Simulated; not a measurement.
**Calculated with an electronic-structure code: CsNbF₆, relaxation**

The command:

```bash
dft run input.yaml --threads 2 --pin off --max-ram 2560MiB --backend cpu --events-out ev --progress --plain --runs-dir out
```

The input file (plane waves):

```yaml
crystal:
  lattice:
    - [3.881834, 2.24118, 2.70478]
    - [-3.881834, 2.24118, 2.70478]
    - [0.0, -4.482359, 2.70478]
  atoms:
    - { symbol: Cs, position: [0.5, 0.5, 0.5] }
    - { symbol: Nb, position: [0.0, 0.0, 0.0] }
    - { symbol: F, position: [0.1993, 0.2839, 0.9179] }
    - { symbol: F, position: [0.9179, 0.1993, 0.2839] }
    - { symbol: F, position: [0.2839, 0.9179, 0.1993] }
    - { symbol: F, position: [0.8007, 0.7161, 0.0821] }
    - { symbol: F, position: [0.0821, 0.8007, 0.7161] }
    - { symbol: F, position: [0.7161, 0.0821, 0.8007] }
  symmetry: { tolerance: 0.0003 }
kpoints:
  mp_grid: { grid: [4, 4, 4], shift: [0, 0, 0] }
magnetization:
  spin_polarized: false
scf:
  occupations: { method: fermi_dirac }
  lower_state_search: "off"
hamiltonian:
  pseudopotentials: { kind: paw }
  xc: pbe
basis:
  ecutwfc: 420
  fft_grid_basis: typed
relax:
  max_steps: 80
  cell: { p_target: 0.0 }
output:
  forces: true
  stress: true
  eigenvalues: true
  bader: true
  populations: true
  elf: true
  write_potential: true
  volumetric_format: npy
  dos:
    e_range: [-12, 8]
    de: 0.05
    projected: { site_lists: { Cs: [Cs], F: [F], Nb: [Nb] } }
checkpoint:
  read: saved_state
```

Origin of the cell: a known structure type with other elements, at an estimated volume, so it need not be a known compound.

The smearing width isn't typed, so it takes its default of 0.1 eV.

The saved state is a converged single point of the same cell.

Steps («new basis» is an SCF on plane waves selected anew at the same cell):

```json
{"step": "1", "ΔF (meV/atom)": "0.0", "max force component (eV/Å)": "2.058", "P (GPa)": "12.60", "volume (Å³)": "141.19", "SCF iterations": "6", "step was": "accepted"}
{"step": "2", "ΔF (meV/atom)": "-67.2", "max force component (eV/Å)": "0.261", "P (GPa)": "0.12", "volume (Å³)": "158.66", "SCF iterations": "7", "step was": "accepted"}
{"step": "3", "ΔF (meV/atom)": "-73.1", "max force component (eV/Å)": "0.011", "P (GPa)": "0.14", "volume (Å³)": "152.16", "SCF iterations": "6", "step was": "accepted"}
{"step": "4", "ΔF (meV/atom)": "-72.9", "max force component (eV/Å)": "0.002", "P (GPa)": "0.01", "volume (Å³)": "152.90", "SCF iterations": "6", "step was": "accepted"}
{"step": "5", "ΔF (meV/atom)": "-80.8", "max force component (eV/Å)": "0.003", "P (GPa)": "0.80", "volume (Å³)": "152.90", "SCF iterations": "7", "step was": "new basis"}
{"step": "6", "ΔF (meV/atom)": "-80.9", "max force component (eV/Å)": "0.008", "P (GPa)": "0.37", "volume (Å³)": "157.00", "SCF iterations": "6", "step was": "accepted"}
{"step": "7", "ΔF (meV/atom)": "-79.7", "max force component (eV/Å)": "0.012", "P (GPa)": "0.05", "volume (Å³)": "160.34", "SCF iterations": "6", "step was": "accepted"}
{"step": "8", "ΔF (meV/atom)": "-79.3", "max force component (eV/Å)": "0.009", "P (GPa)": "-0.04", "volume (Å³)": "161.29", "SCF iterations": "6", "step was": "accepted"}
{"step": "9", "ΔF (meV/atom)": "-78.8", "max force component (eV/Å)": "0.031", "P (GPa)": "-0.19", "volume (Å³)": "162.57", "SCF iterations": "7", "step was": "accepted"}
{"step": "10", "ΔF (meV/atom)": "-78.7", "max force component (eV/Å)": "0.015", "P (GPa)": "0.03", "volume (Å³)": "162.96", "SCF iterations": "6", "step was": "accepted"}
{"step": "11", "ΔF (meV/atom)": "-78.5", "max force component (eV/Å)": "0.081", "P (GPa)": "-0.35", "volume (Å³)": "163.27", "SCF iterations": "7", "step was": "rejected"}
{"step": "12", "ΔF (meV/atom)": "-78.9", "max force component (eV/Å)": "0.004", "P (GPa)": "0.00", "volume (Å³)": "162.79", "SCF iterations": "9", "step was": "accepted"}
{"step": "13", "ΔF (meV/atom)": "-78.7", "max force component (eV/Å)": "0.035", "P (GPa)": "-0.12", "volume (Å³)": "163.07", "SCF iterations": "8", "step was": "accepted"}
{"step": "14", "ΔF (meV/atom)": "-78.7", "max force component (eV/Å)": "0.007", "P (GPa)": "-0.03", "volume (Å³)": "163.02", "SCF iterations": "5", "step was": "accepted"}
{"step": "15", "ΔF (meV/atom)": "-84.3", "max force component (eV/Å)": "0.006", "P (GPa)": "0.13", "volume (Å³)": "163.02", "SCF iterations": "7", "step was": "new basis"}
{"step": "16", "ΔF (meV/atom)": "-83.7", "max force component (eV/Å)": "0.024", "P (GPa)": "-0.10", "volume (Å³)": "164.97", "SCF iterations": "7", "step was": "accepted"}
{"step": "17", "ΔF (meV/atom)": "-83.6", "max force component (eV/Å)": "0.012", "P (GPa)": "-0.06", "volume (Å³)": "165.44", "SCF iterations": "6", "step was": "accepted"}
{"step": "18", "ΔF (meV/atom)": "-83.6", "max force component (eV/Å)": "0.013", "P (GPa)": "-0.06", "volume (Å³)": "165.56", "SCF iterations": "6", "step was": "accepted"}
{"step": "19", "ΔF (meV/atom)": "-83.6", "max force component (eV/Å)": "0.004", "P (GPa)": "0.02", "volume (Å³)": "165.50", "SCF iterations": "7", "step was": "accepted"}
{"step": "20", "ΔF (meV/atom)": "-83.6", "max force component (eV/Å)": "0.019", "P (GPa)": "-0.08", "volume (Å³)": "165.60", "SCF iterations": "8", "step was": "accepted"}
{"step": "21", "ΔF (meV/atom)": "-83.6", "max force component (eV/Å)": "0.001", "P (GPa)": "0.00", "volume (Å³)": "165.54", "SCF iterations": "5", "step was": "accepted"}
{"step": "22", "ΔF (meV/atom)": "-84.6", "max force component (eV/Å)": "0.001", "P (GPa)": "0.02", "volume (Å³)": "165.54", "SCF iterations": "6", "step was": "new basis"}
```

Before:

Space group R-3 (No. 148); the run's cell has a = 5.235 Å, b = 5.235 Å, c = 5.235 Å, α = 95.72°, β = 95.72°, γ = 95.72°. Shortest distances: F–Nb 1.84 Å, F–F 2.58 Å, Cs–F 3.06 Å.

The relaxed structure.

Space group R-3 (No. 148); the run's cell has a = 5.527 Å, b = 5.527 Å, c = 5.527 Å, α = 96.27°, β = 96.27°, γ = 96.27°. Shortest distances: F–Nb 1.92 Å, F–F 2.69 Å, Cs–F 3.21 Å.

```xyz
8
Lattice="4.1158 2.3763 2.8210 -4.1158 2.3763 2.8210 0.0000 -4.7525 2.8210" Properties=species:S:1:pos:R:3 pbc="T T T"
Cs    0.0000    0.0000    4.2315
Nb    0.0000    0.0000    0.0000
F    -0.0313   -3.1984    3.9457
F     2.7855    1.5721    3.9457
F    -2.7542    1.6263    3.9457
F     0.0313    3.1984    4.5174
F    -2.7855   -1.5721    4.5174
F     2.7542   -1.6263    4.5174
```

- Free energy lowered by: 84.6 meV/atom
- Volume change: 17.25 %
- Final pressure: 0.02 GPa
- Relaxation steps listed: 22

Caveats: the relaxation held the start's symmetry, so the end may be a saddle point.

Time: 170 s of wall time on 2 CPU thread(s) of a shared host, from a saved density.
